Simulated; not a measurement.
```yaml
crystal:
  lattice:
    - [4.02698, 0.00000, 0.00000]
    - [0.00000, 4.02698, 0.00000]
    - [0.00000, 0.00000, 4.02698]
  atoms:
    - { symbol: Cs, position: [0.00000, 0.00000, 0.00000] }
    - { symbol: Au, position: [0.50000, 0.50000, 0.50000] }
```

RPA correlation and exact exchange on PBE orbitals, JTH PAW set; 4×4×4 mesh, wave cutoff 700 eV, correlation extrapolated to infinite response cutoff from cutoffs up to 280 eV, 20 electrons, all correlated, 447 empty bands, long-wavelength term: optical limit. No spin-orbit coupling. The band count ends below the top response cutoff.

The cell is then scaled evenly to 1.128 times this volume.

Energy change of the cell: PBE -0.175 eV (mean pressure +3.4 GPa).

Problem. What change follows for the Hartree-Fock expression on these orbitals, RPA correlation and the RPA total?

Solution. The Hartree-Fock expression on these orbitals: -0.501 eV (mean pressure +9.6 GPa). RPA correlation: +0.386 eV (mean pressure -7.4 GPa). The RPA total: -0.115 eV (mean pressure +2.2 GPa).

The program warned that its long-wavelength term hit its cap. This ran on a trial build of the method. The cell is a model at fixed atoms and needn't be the relaxed known crystal. The correlation step scatters with the plane-wave count, here by about 0.01 eV. The mesh is coarse, so these steps aren't converged.
